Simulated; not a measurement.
Energy ranking of Zr₂BiN₂ structures

The calculation used DFT PBE, scalar-relativistic, plane waves, PAW. Settings: cutoff 420 eV, Γ-centred meshes spaced at most about 0.3 Å⁻¹, and about 0.25 Å⁻¹ or finer for metals (2π included), Gaussian smearing. No spin polarisation.

Formation energies are uncorrected and refer to the elements' standard structures at the same level (N₂ as a molecule).

These are static total energies at zero pressure. Only the structures computed here compete, so a lower one can exist. These runs have no spin–orbit coupling, which can matter for Bi. A magnetic state wasn't ruled out in cells without spin, among them P4/mmm at 17.6 Å³/atom, P4/mmm at 22.2 Å³/atom, P4/mmm at 29.7 Å³/atom, P-6m2.

Invented guesses were relaxed alike, and ends that match in structure were merged. ΔE counts from the first row. Coordination counts N atoms around Bi and Zr (those within 1.25 times the shortest such distance or 1.15 times the sum of covalent radii; a plus sign parts nearer from farther groups; the shortest distance is added where it is long for a bond). The ends were matched against large subsets of the Crystallography Open Database and the Materials Project, so a missing match doesn't prove that a structure is unreported.

| # | reached from | type and space group | atoms | Å³/atom | coordination | ΔE (meV/atom) | gap on mesh (eV) | in databases |
| --- | --- | --- | --- | --- | --- | --- | --- | --- |
| 1 | CeMg2Si2 type (P4/mmm) | P4/mmm (No. 123) | 5 | 17.6 | Zr 4, Bi 8+8 from 3.5 Å | 0 | 0.00 | no match |
| 2 | random cell | P4/mmm (No. 123) | 5 | 22.2 | Zr 4, Bi 2 | 299 | 0.00 | no match |
| 3 | YbB2C2 type (P4_2/mmc) | P4_2/mmc (No. 131) | 10 | 17.6 | Zr 2, Bi 8 from 3.1 Å | 445 | 0.00 | no match |
| 4 | random cell | P4/mmm (No. 123) | 5 | 29.7 | Zr 2, Bi 8 from 3.6 Å | 737 | 0.00 | no match |
| 5 | La2Cu2I type (P-6m2) | P-6m2 (No. 187) | 5 | 20.8 | Zr 6, Bi 6 from 3.5 Å | 1219 | 0.00 | no match |

The lowest: Space group P4/mmm (No. 123), tetragonal, a = 4.399 Å, c = 4.553 Å. Zr is surrounded by 4 N at 2.31 Å, 4 Zr at 3.11 Å and 4 Bi at 3.17 Å; Bi is surrounded by 8 Zr at 3.17 Å and 8 N at 3.48 Å; around N lie 1 N at 1.43 Å, 4 Zr at 2.31 Å, 1 N at 3.12 Å and 4 Bi at 3.48 Å. Its energy over the elements is −0.28 eV/atom. A negative formation energy is needed for stability but isn't enough: competing phases decide. An observed structure of this formula, if there is one, may be missing.

```xyz
5
Lattice="4.3994 0.0000 0.0000 0.0000 4.3994 0.0000 0.0000 0.0000 4.5533" Properties=species:S:1:pos:R:3 pbc="T T T"
Zr    2.1997    0.0000    2.2766
Zr    0.0000    2.1997    2.2766
Bi    0.0000    0.0000    0.0000
N     2.1997    2.1997    2.9917
N     2.1997    2.1997    1.5616
```

The second: Space group P4/mmm (No. 123), tetragonal, a = 3.907 Å, c = 7.276 Å. Zr is surrounded by 4 N at 2.31 Å and 4 Zr at 2.76 Å; Bi is surrounded by 2 N at 2.40 Å; around N lie 4 Zr at 2.31 Å, 1 Bi at 2.40 Å and 1 N at 2.47 Å. Counting N atoms around Bi and Zr, the first has Zr 4, Bi 8+8 from 3.5 Å and the second has Zr 4, Bi 2. The first holds N–N pairs (shortest 1.43 Å); in the second the shortest N–N distance is 2.47 Å. Cells relaxed within their symmetry can be saddle points. Some types were kept out of the candidates beforehand, so the set may lack a known form.
